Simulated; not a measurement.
# Phonon-limited resistivity of Au-Re-Re-Au stack of (111) layers

How good a conductor is Au-Re-Re-Au stack of (111) layers when only phonons scatter, and how much computing does the answer need?

Calculated with an electronic-structure code; DFT PBE, scalar-relativistic, plane waves, PAW; PAW set soft_1.

This is a report of a sequence of runs, with most program output left out.

### Step 1. The starting structure

The cell holds 4 atoms: 2 Au and 2 Re. Its edges and angles: a = 2.750 Å, b = 2.750 Å, c = 17.736 Å, α = 90.0°, β = 90.0°, γ = 120.0°. Vacuum lies along c.

### Step 2. Rough relaxation

The start is far from rest, so a relaxation with loose thresholds does the first part.

input.yaml reads:

```yaml
crystal:
  lattice:
    - [2.74983, 0.0, 0.0]
    - [-1.37491, 2.38142, 0.0]
    - [0.0, 0.0, 17.73567]
  atoms:
    - { symbol: Au, position: [0.0, 0.0, 0.31010952] }
    - { symbol: Re, position: [0.33333333, 0.66666667, 0.43670317] }
    - { symbol: Re, position: [0.66666667, 0.33333333, 0.56329683] }
    - { symbol: Au, position: [0.0, 0.0, 0.68989048] }
  periodic: [true, true, false]
kpoints:
  mp_grid: { grid: [9, 9, 1] }
hamiltonian:
  xc: pbe
  pseudopotentials: { kind: paw, paw: { folder: soft_1 } }
scf:
  occupations: { method: gaussian, width: 0.1 }
output:
  forces: true
  stress: true
  eigenvalues: true
relax:
  adjacent_minimum: "off"
  f_tol: 0.05
  max_steps: 80
  cell: { stress_2d_tol: 0.02 }
```

Run with:

```console
> dft run input.yaml --threads 4 --pin off --max-ram 12288MiB --backend cpu --events-out ev --progress --plain --runs-dir out
```

Elapsed: 17 s, on 4 threads of Arm Neoverse V2, shared host; peak memory 0.66 GiB; 62 s of CPU time.

The steps of the relaxation:

| step | energy less that of the first step (eV) | largest force component (eV/Å) | volume (Å³) |
| --- | --- | --- | --- |
| 1 | 0.0000 | 3.2792 | 244.07 |
| 2 | -0.1663 | 4.2989 | 253.36 |
| 3 | -0.5118 | 0.8090 | 255.29 |
| 4 | -0.5805 | 0.2137 | 250.86 |
| 5 | -0.5834 | 0.0257 | 250.55 |
| 6 | -0.5835 | 0.0042 | 250.66 |
| 7* | -0.5843 | 0.0040 | 250.66 |

Relaxation steps marked * repeat the geometry before them on a plane-wave basis chosen anew for their cell, so energy and pressure can jump there.

Forces are held to the 12 operations that the run works with; a distortion that breaks them can't arise in this run.

| cell as run | before | after | change |
| --- | --- | --- | --- |
| a (Å) | 2.750 | 2.787 | +1.3 % |
| b (Å) | 2.750 | 2.787 | +1.3 % |

The atoms that moved most (Å, along periodic axes as changes of fractional coordinates times the final cell, across vacuum about the mean position):

| atom | dx | dy | dz | length |
| --- | --- | --- | --- | --- |
| Au1 | 0.000 | 0.000 | -0.169 | 0.169 |
| Au4 | 0.000 | 0.000 | 0.169 | 0.169 |
| Re2 | 0.000 | 0.000 | 0.086 | 0.086 |
| Re3 | 0.000 | 0.000 | -0.086 | 0.086 |

Final coordinates:

```xyz
4
Lattice="2.7867 0.0000 0.0000 -1.3933 2.4133 0.0000 0.0000 0.0000 37.2713" Properties=species:S:1:pos:R:3
Au    0.0000    0.0000    5.3309
Re    0.0000    1.6089    7.8312
Re    1.3933    0.8044    9.9045
Au    0.0000    0.0000   12.4047
```

This step gave:

```
metallic on mesh  : yes
gap on the k-mesh : 0 eV
```

The relaxation ends with a largest force component of 0.0040 eV/Å.

### Step 3. Relaxation

The structure is brought to rest under this functional.

input.yaml, the sections that differ from step 2:

```yaml
crystal:
  lattice:
    - [2.7866879394, -2.9254e-06, 0.0]
    - [-1.3933414362, 2.4133440106, 0.0]
    - [0.0, 0.0, 37.2713395577]
  atoms:
    - { symbol: Au, position: [0.0, 0.0, 0.1430300568] }
    - { symbol: Re, position: [0.3333333333, 0.6666666667, 0.2101128694] }
    - { symbol: Re, position: [0.6666666667, 0.3333333333, 0.2657398961] }
    - { symbol: Au, position: [0.0, 0.0, 0.3328227086] }
  periodic: [true, true, false]
kpoints:
  mp_grid: { grid: [12, 12, 1] }
relax:
  adjacent_minimum: "off"
  f_tol: 0.005
  max_steps: 80
  cell: { stress_2d_tol: 0.02 }
# hamiltonian, scf, output: as in step 2
```

Elapsed: 16 s, on 4 threads; peak memory 0.71 GiB; 63 s of CPU time.

Step by step:

| step | energy less that of the first step (eV) | largest force component (eV/Å) | volume (Å³) |
| --- | --- | --- | --- |
| 1 | 0.0000 | 0.2394 | 250.66 |
| 2 | 0.0067 | 0.3880 | 251.61 |
| 3 | -0.0022 | 0.0038 | 250.89 |
| 4 | -0.0022 | 0.0038 | 250.89 |

The log counts 1 steps on a newly chosen plane-wave basis, not all of them marked here; energy and pressure can jump at such steps. Relaxation step 2 was tried and not accepted.

| cell as run | before | after | change |
| --- | --- | --- | --- |
| a (Å) | 2.787 | 2.788 | +0.0 % |
| b (Å) | 2.787 | 2.788 | +0.0 % |

The atoms that moved most (Å, along periodic axes as changes of fractional coordinates times the final cell, across vacuum about the mean position):

| atom | dx | dy | dz | length |
| --- | --- | --- | --- | --- |
| Au4 | 0.000 | 0.000 | 0.012 | 0.012 |
| Au1 | 0.000 | 0.000 | -0.012 | 0.012 |
| Re3 | 0.000 | 0.000 | -0.006 | 0.006 |
| Re2 | 0.000 | 0.000 | 0.006 | 0.006 |

Final coordinates:

```cif
data_structure
_symmetry_space_group_name_H-M 'P 1'
_symmetry_Int_Tables_number 1
_cell_length_a 2.7880
_cell_length_b 2.7880
_cell_length_c 37.2713
_cell_angle_alpha 90.000
_cell_angle_beta 90.000
_cell_angle_gamma 120.000
_cell_volume 250.89
loop_
_atom_site_label
_atom_site_type_symbol
_atom_site_fract_x
_atom_site_fract_y
_atom_site_fract_z
_atom_site_occupancy
Au1 Au 0.00000 0.00000 0.14271 1
Re2 Re 0.33333 0.66667 0.21027 1
Re3 Re 0.66667 0.33333 0.26558 1
Au4 Au 0.00000 0.00000 0.33314 1
```

The relaxation ends with a largest force component of 0.0038 eV/Å.

### Step 4. Relaxing tightly for phonons

Residual forces and stress shift phonon frequencies, so the cell is relaxed again, with tight thresholds and the mesh and smearing of this input.

input.yaml, the sections that differ from step 3:

```yaml
crystal:
  lattice:
    - [2.7879591992, -2.9268e-06, 0.0]
    - [-1.3939770649, 2.4144449546, 0.0]
    - [0.0, 0.0, 37.2713395577]
  atoms:
    - { symbol: Au, position: [0.0, 0.0, 0.1427121438] }
    - { symbol: Re, position: [0.3333333333, 0.6666666667, 0.2102744703] }
    - { symbol: Re, position: [0.6666666667, 0.3333333333, 0.2655782952] }
    - { symbol: Au, position: [0.0, 0.0, 0.3331406216] }
  periodic: [true, true, false]
scf:
  occupations: { method: methfessel_paxton, width: 0.2 }
relax:
  adjacent_minimum: "off"
  f_tol: 0.001
  max_steps: 60
  cell: { stress_2d_tol: 0.002 }
# kpoints, hamiltonian, output: as in step 3
```

It took 18 s on 4 threads; peak memory 0.71 GiB.

Little changed from the start: no atom moved by 0.005 Å and no cell edge by 0.1 %.

### Step 5. Phonons: q 2×2×1, k 6×6×1

Before any scattering is computed, the phonons show whether the structure is a minimum.

input.yaml reads:

```yaml
crystal:
  lattice:
    - [2.7874872313, -2.9263e-06, 0.0]
    - [-1.3937410814, 2.4140362182, 0.0]
    - [0.0, 0.0, 37.2713395577]
  atoms:
    - { symbol: Au, position: [0.0, 0.0, 0.1427196528] }
    - { symbol: Re, position: [0.3333333333, 0.6666666667, 0.2102716631] }
    - { symbol: Re, position: [0.6666666667, 0.3333333333, 0.2655811024] }
    - { symbol: Au, position: [0.0, 0.0, 0.3331331126] }
  periodic: [true, true, false]
kpoints:
  mp_grid: { grid: [6, 6, 1] }
hamiltonian:
  xc: pbe
  pseudopotentials: { kind: paw, paw: { folder: soft_1 } }
scf:
  occupations: { method: methfessel_paxton, width: 0.2 }
output:
  eigenvalues: true
phonons:
  method: dfpt
  qmesh: [2, 2, 1]
  temperatures: { t_max: 1000, t_step: 50 }
  qpath:
    path:
      - [0.0, 0.0, 0.0]
      - [0.5, 0.0, 0.0]
      - [0.33333333, 0.33333333, 0.0]
      - [0.0, 0.0, 0.0]
    npoints: 10
```

Run time: 2 min. Hardware: 4 threads; peak memory 1.1 GiB; 7.5 min of CPU time.

Numbers from this step:

```yaml
zero_point_energy: 0.08593 eV/cell
share_of_imaginary_modes_in_the_plain_interpolation_between_solved_wavevectors: 0
highest_frequency_solved_or_plainly_interpolated: 236.9 cm⁻¹
```

Solved on the 2×2×1 mesh alone; all other wavevectors are interpolated. The phonon branches at the labelled points (cm⁻¹):

| point | branch 1 | branch 2 | branch 3 | branch 4 | branch 9 | branch 10 | branch 11 | branch 12 |
| --- | --- | --- | --- | --- | --- | --- | --- | --- |
| Γ | 0 | 0 | 0 | 26 | 97 | 130 | 130 | 237 |
| halfway | 52 | 61 | 64 | 64 | 124 | 129 | 162 | 211 |
| M | 60 | 65 | 85 | 87 | 170 | 170 | 186 | 187 |
| halfway | 61 | 65 | 108 | 109 | 163 | 164 | 181 | 181 |
| K | 61 | 65 | 123 | 123 | 144 | 165 | 171 | 171 |
| halfway | 56 | 64 | 79 | 79 | 132 | 139 | 164 | 204 |
| Γ | 0 | 0 | 0 | 26 | 97 | 130 | 130 | 237 |

Among the solved wavevectors the lowest mode, translations apart, is 26.1 cm⁻¹, so these are real on this k mesh.

### Step 6. Resistivity: q 2×2×1, k 6×6×1, scattering 12×12×1

A first run on coarse meshes.

input.yaml: that of step 5 with these lines changed.

```diff
@@ -31 +31,6 @@
     npoints: 10
+  electrical_resistivity:
+    mesh: [12, 12, 1]
+    temperatures: [20.0, 50.0, 77.0, 100.0, 150.0, 200.0, 300.0, 400.0, 600.0, 800.0]
+  superconductivity: { mesh: [12, 12, 1], eliashberg_equations: false }
+  electron_occupations: "off"
```

Elapsed: 2.3 min, on 4 threads; peak memory 2.4 GiB.

Numbers from this step:

| Quantity | Value |
| --- | --- |
| cell height | 37.27 Å |
| sheet resistance 300K | 110.1 Ω/square, mean in the plane |
| resistivity at 300 K | 41.03 μΩ cm, mean of the axes, of the whole cell with its vacuum |
| coupling constant λ | 0.3919 |
| density of states at the Fermi level | 1.197 states/eV a spin and cell |
| log mean phonon energy ħω_log | 12.25 meV |
| transport coupling constant λ_tr | 0.4055, 0.4055, 0 (xx, yy, zz) |
| Drude plasma energy | 3.277, 3.277, 0 eV (xx, yy, zz), of the whole cell with its vacuum |
| second-moment phonon energy ħω₂ | 14.71 meV |

Solved on the 2×2×1 mesh alone; all other wavevectors are interpolated. Phonon branches along the path, in cm⁻¹:

(Unchanged from step 5.)

The Eliashberg function α²F has structure finer than the step of the table below, so its rows give means over 1 meV, whole bins alone (the curve runs from 0.115 to 29.3 meV). Peaks (meV: height): α²F 7.9: 0.313, 11.8: 0.202, 14.6: 0.339, 16.2: 0.377, 18.2: 0.302, 21.5: 0.256, 23.1: 0.245; α²F tr 7.9: 0.252, 11.8: 0.253, 14.6: 0.387, 15.9: 0.325, 18.2: 0.337, 21.5: 0.293, 23.1: 0.318.

Table of Eliashberg function α²F by phonon energy; means over each step:

| phonon energy (meV) | α²F | α²F tr |
| --- | --- | --- |
| 1 | 3.1e-4 | 2.1e-4 |
| 2 | 0.00201 | 0.00140 |
| 3 | 0.00564 | 0.00370 |
| 4 | 0.0111 | 0.00743 |
| 5 | 0.0228 | 0.0165 |
| 6 | 0.0398 | 0.0313 |
| 7 | 0.0867 | 0.0770 |
| 8 | 0.197 | 0.178 |
| 9 | 0.0400 | 0.0365 |
| 10 | 0.0562 | 0.0556 |
| 11 | 0.0937 | 0.103 |
| 12 | 0.164 | 0.208 |
| 13 | 0.147 | 0.181 |
| 14 | 0.186 | 0.203 |
| 15 | 0.185 | 0.201 |
| 16 | 0.253 | 0.232 |
| 17 | 0.152 | 0.149 |
| 18 | 0.163 | 0.173 |
| 19 | 0.121 | 0.141 |
| 20 | 0.102 | 0.126 |
| 21 | 0.103 | 0.115 |
| 22 | 0.174 | 0.216 |
| 23 | 0.168 | 0.219 |
| 24 | 0.0568 | 0.0712 |
| 25 | 0.0482 | 0.0501 |
| 26 | 0.0329 | 0.0332 |
| 27 | 0.0197 | 0.0202 |
| 28 | 0.0155 | 0.0123 |

Of the whole cell with its vacuum, so only the sheet resistance is a property of the layer; the means are those of the plane. Resistivity, by row:

| T (K) | ρ_xx (μΩ cm) | ρ_yy | ρ_zz | ρ by Ziman's lowest order, mean | ρ by relaxation times, mean | within 2 % of the coarser mesh |
| --- | --- | --- | --- | --- | --- | --- |
| 20 | 0.1749 | 0.1749 | - | 0.276 | 0.2011 | no |
| 50 | 2.994 | 2.994 | - | 3.554 | 3.007 | no |
| 77 | 7.262 | 7.262 | - | 8.011 | 7.11 | no |
| 100 | 11.07 | 11.07 | - | 11.94 | 10.76 | no |
| 150 | 19 | 19 | - | 20.24 | 18.38 | no |
| 200 | 26.52 | 26.52 | - | 28.23 | 25.6 | no |
| 300 | 41.03 | 41.03 | - | 43.92 | 39.59 | no |
| 400 | 55.48 | 55.48 | - | 59.99 | 53.51 | no |
| 600 | 84.99 | 84.99 | - | 94.95 | 82.02 | no |
| 800 | 115 | 115 | - | 133.1 | 111.1 | no |

The cell's resistivity over its height. The sheet resistance, along x by temperature:

| temperature (K) | sheet resistance, along x (Ω/square) |
| --- | --- |
| 20 | 0.469 |
| 50 | 8.03 |
| 77 | 19.5 |
| 100 | 29.7 |
| 150 | 51.0 |
| 200 | 71.1 |
| 300 | 110 |
| 400 | 149 |
| 600 | 228 |
| 800 | 308 |

Some points of the scattering mesh along the symmetry lines, up to three branches each (those of largest λ), at most 39 rows; the frequencies are those of the scattering step, which can differ from the solved and plainly interpolated ones; single rows converge slowly. Mode couplings:

| q1 | q2 | q3 | branch | ħω (meV) | λ_q | half width (meV) |
| --- | --- | --- | --- | --- | --- | --- |
| 0.1667 | 0 | 0 | 1 | 4.51 | 0.0634 | 0.00484 |
| 0.1667 | 0 | 0 | 10 | 16.03 | 0.0454 | 0.0438 |
| 0.1667 | 0 | 0 | 11 | 18.23 | 0.046 | 0.0575 |
| 0.4167 | 0 | 0 | 5 | 11.43 | 0.058 | 0.0285 |
| 0.4167 | 0 | 0 | 6 | 14.06 | 0.0906 | 0.0674 |
| 0.4167 | 0 | 0 | 8 | 18.46 | 0.0447 | 0.0573 |
| 0.4167 | 0.1667 | 0 | 5 | 13.91 | 0.0478 | 0.0348 |
| 0.4167 | 0.1667 | 0 | 6 | 14.58 | 0.0857 | 0.0685 |
| 0.4167 | 0.1667 | 0 | 12 | 22.42 | 0.0441 | 0.0834 |
| 0.1667 | 0.1667 | 0 | 5 | 10.18 | 0.0801 | 0.0312 |
| 0.1667 | 0.1667 | 0 | 7 | 15.01 | 0.0628 | 0.0532 |
| 0.1667 | 0.1667 | 0 | 10 | 17.21 | 0.0538 | 0.0599 |

The Eliashberg function α²F has structure finer than the step of the table below, so its rows give means over 1 meV, whole bins alone (the curve runs from 0.115 to 29.3 meV). Peaks (meV: height): α²F 7.9: 0.313, 11.8: 0.202, 14.6: 0.339, 16.2: 0.377, 18.2: 0.302, 21.5: 0.256, 23.1: 0.245; Au 7.9: 0.299, 11.8: 0.0665; Re 14.6: 0.300, 15.3: 0.14, 16.2: 0.355, 18.2: 0.250, 19.6: 0.108, 21.5: 0.246, 23.1: 0.241.

Eliashberg function α²F against phonon energy; means over each step:

| phonon energy (meV) | α²F | Au | Re |
| --- | --- | --- | --- |
| 1 | 3.1e-4 | 1.4e-4 | 1.3e-4 |
| 2 | 0.00201 | 0.00109 | 9.0e-4 |
| 3 | 0.00564 | 0.00316 | 0.00247 |
| 4 | 0.0111 | 0.00685 | 0.00431 |
| 5 | 0.0228 | 0.0141 | 0.00876 |
| 6 | 0.0398 | 0.0254 | 0.0145 |
| 7 | 0.0867 | 0.0711 | 0.0156 |
| 8 | 0.197 | 0.179 | 0.0180 |
| 9 | 0.0400 | 0.0229 | 0.0171 |
| 10 | 0.0562 | 0.0264 | 0.0297 |
| 11 | 0.0937 | 0.0420 | 0.0517 |
| 12 | 0.164 | 0.0526 | 0.111 |
| 13 | 0.147 | 0.0404 | 0.106 |
| 14 | 0.186 | 0.0333 | 0.153 |
| 15 | 0.185 | 0.0369 | 0.148 |
| 16 | 0.253 | 0.0255 | 0.227 |
| 17 | 0.152 | 0.0267 | 0.126 |
| 18 | 0.163 | 0.0356 | 0.128 |
| 19 | 0.121 | 0.0439 | 0.0774 |
| 20 | 0.102 | 0.0347 | 0.0675 |
| 21 | 0.103 | 0.0176 | 0.0854 |
| 22 | 0.174 | 0.00561 | 0.168 |
| 23 | 0.168 | 0.00337 | 0.165 |
| 24 | 0.0568 | 2.6e-4 | 0.0565 |
| 25 | 0.0482 | 1.5e-4 | 0.0481 |
| 26 | 0.0329 | 1.0e-4 | 0.0328 |
| 27 | 0.0197 | 8.1e-5 | 0.0196 |
| 28 | 0.0155 | 0 | 0.0155 |

λ by element:

| share in the modes' patterns | λ |
| --- | --- |
| Au | 0.1496 |
| Re | 0.2423 |

λ by pair of elements:

| motions of the sites of | λ |
| --- | --- |
| Au-Au | 0.08595 |
| Au-Re | -0.01647 |
| Re-Re | 0.3224 |

Largest shares of lambda; single rows converge slowly. Strongest modes:

| q1 | q2 | q3 | star | branch | ħω (meV) | λ_q | half width (meV) |
| --- | --- | --- | --- | --- | --- | --- | --- |
| 0.08333 | 0.1667 | 0 | 12 | 1 | 5.74 | 0.09287 | 0.01151 |
| 0.25 | 0.3333 | 0 | 12 | 3 | 14.26 | 0.07196 | 0.05503 |
| 0.08333 | 0.4167 | 0 | 12 | 6 | 14.52 | 0.07193 | 0.05704 |
| 0 | 0.08333 | 0 | 6 | 2 | 2.863 | 0.13 | 0.004008 |
| 0.08333 | 0.1667 | 0 | 12 | 7 | 13.18 | 0.06341 | 0.04142 |
| 0.25 | 0.3333 | 0 | 12 | 4 | 15.4 | 0.05646 | 0.05036 |
| 0.08333 | 0.1667 | 0 | 12 | 5 | 8.243 | 0.05449 | 0.01392 |
| 0.08333 | 0.3333 | 0 | 12 | 6 | 13.35 | 0.05342 | 0.03579 |

300 K. Table of cumulative share of the conductivity, along x by mean free path:

| mean free path (nm) | cumulative share of the conductivity, along x |
| --- | --- |
| 1.12 | 0.00287 |
| 1.26 | 0.00489 |
| 1.41 | 0.00570 |
| 1.58 | 0.00612 |
| 1.78 | 0.00663 |
| 2.00 | 0.00795 |
| 2.24 | 0.0114 |
| 2.51 | 0.0176 |
| 2.82 | 0.0316 |
| 3.16 | 0.0434 |
| 3.55 | 0.0638 |
| 3.98 | 0.0736 |
| 4.47 | 0.0923 |
| 5.01 | 0.121 |
| 5.62 | 0.170 |
| 6.31 | 0.287 |
| 7.08 | 0.367 |
| 7.94 | 0.430 |
| 8.91 | 0.541 |
| 10 | 0.763 |
| 11.2 | 0.856 |
| 12.6 | 0.926 |

Resistivity by mesh:

| mesh | T (K) | mean rho (μΩ cm) |
| --- | --- | --- |
| 12x12x1 | 20 | 0.1749 |
| 12x12x1 | 300 | 41.03 |
| 12x12x1 | 800 | 115 |
| 6x6x1 | 20 | 0.121 |
| 6x6x1 | 300 | 36.09 |
| 6x6x1 | 800 | 100.2 |
| 3x3x1 | 20 | 0.07731 |
| 3x3x1 | 300 | 41.14 |
| 3x3x1 | 800 | 115.2 |

(Continued in part 2 of 2.)

[Logs are printed without paths, hosts, clocks, repeated set-up lines and the standing remarks that a program may print on its own settings, such as how far it seeks lower states.]

[Hosts, paths, dates, database ids (printed as entryN), source tags and the programs' standing remarks are cut or masked in the printed files.]
